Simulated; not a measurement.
The calculation used DFT PBE, scalar-relativistic, plane waves, PAW. Cutoff 420 eV, Γ-centred meshes of about 0.25 Å⁻¹ or finer for metals and 0.3 Å⁻¹ for insulators (2π included), Gaussian smearing. No spin polarisation.

Temperature and zero-point effects are left out.

Two forms of MgRe were relaxed alike.

A. Space group P-6m2 (No. 187), hexagonal, a = 2.801 Å, c = 4.727 Å. Mg has 6 Mg at 2.80 Å and 6 Re at 2.86 Å; around Re lie 6 Re at 2.80 Å and 6 Mg at 2.86 Å.

B. Space group Pmmm (No. 47), orthorhombic, a = 2.616 Å, b = 2.694 Å, c = 4.882 Å. Mg is surrounded by 4 Mg at 2.62–2.69 Å and 4 Re at 2.79 Å; around Re lie 4 Re at 2.62–2.69 Å and 4 Mg at 2.79 Å.

Question: Which is lower in energy, and by how much?

Answer: A is lower, by 0.38 eV/atom. A has Mg and Re ordered on hcp sites, space group P-6m2 (No. 187), 16.1 Å³/atom and no gap on its mesh; B has space group Pmmm (No. 47), 17.2 Å³/atom and no gap. Counting all near atoms (those within 1.25 times the shortest distance at each site), A has Mg 12, Re 12 and B has Mg 8, Re 8. The denser one is the lower, and pressure would at first widen the difference. Even the lower one lies +0.37 eV/atom against the reference forms of the elements (uncorrected), so neither is stable at this level. Both come from trial cells of a structure search, whose lowest cell (NaTl (B32) type, Fd-3m, 15.6 Å³/atom) lies 208 meV/atom below the lower of the two.

These runs have no spin–orbit coupling, which can matter for Re. Trial moments fell under 0.15 μB along the way in P-6m2 and Pmmm; another start might hold them. Cells relaxed within their symmetry can be saddle points. Some structure types and database cells were kept out of the candidates from the start, so a known form may be missing.

Wall-clock times, where recorded: PBE single point (2 runs, 2 atoms), 14 to 16 s each; PBE cell relaxation (3 runs, 2 to 4 atoms), 49 s to 2.9 min each. They ran on one thread of Intel Xeon at 2.5 GHz (Skylake/Cascade Lake). Launch command: `dft run input.yaml --threads 1 --pin off --max-ram 2560MiB --backend cpu --events-out ev --progress --plain --runs-dir out`. The times give a sense of scale, and aren't a controlled comparison. The hosts were shared, and the program was a development build.
